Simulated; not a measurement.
The system is BIr.

```xyz
2
Lattice="2.7359 0.0000 0.0000 0.0000 2.7359 0.0000 0.0000 0.0000 2.7359" Properties=species:S:1:pos:R:3 pbc="T T T"
B     1.3680    1.3680    1.3680
Ir    0.0000    0.0000    0.0000
```

The cell was built by a generator and needn't be a form met in nature.

| Item | Value |
| --- | --- |
| Program | unnamed code |
| Task | relaxation of cell and atoms |
| Functional | PBEsol0 |
| Potentials or basis | built-in PAW |
| Cutoff | 420 eV (not typed: the program's choice for these potentials) |
| k mesh | 5 × 5 × 5 |
| Occupations | fermi-dirac, width 0.05 eV |
| Spin | no spin polarisation |

At the start: volume 10.24 Å³/atom.

Q: Where does the relaxation end?

A: It ends after 5 steps and the volume is 9.86 Å³/atom (-3.7 %); space group Pm-3m (No. 221, to 0.05 Å).

The path:
```csv
step,energy change (eV),largest force (eV/Å),volume (Å³)
1,0.0000,0.0000,20.48
2,-0.0173,0.0000,19.19
3,-0.0350,0.0000,19.75
4,-0.0351,0.0000,19.72
5,-0.0346,0.0000,19.72
```

Final structure:
```xyz
2
Lattice="2.7015 0.0000 0.0000 0.0000 2.7015 0.0000 0.0000 0.0000 2.7015" Properties=species:S:1:pos:R:3 pbc="T T T"
B     1.3508    1.3508    1.3508
Ir    0.0000    0.0000    0.0000
```

Caveat: the k mesh is coarse (spacing up to 0.46 Å⁻¹), so the values aren't converged, least of all with exact exchange; the plane-wave basis is chosen anew once the cell has moved, so the energies of steps on either side of that aren't comparable; the PAW data sets come from PBE, with cores solved anew for the run's functional, which leaves a small shift of forces and pressure.

Cost: the PBEsol0 cell relaxation behind this (2 atoms in its input) needed 30 s on one NVIDIA H100 GPU, with 2 threads of AMD EPYC 7R13 (Zen 3). The host was shared, so the time is rough. The program was a development build.
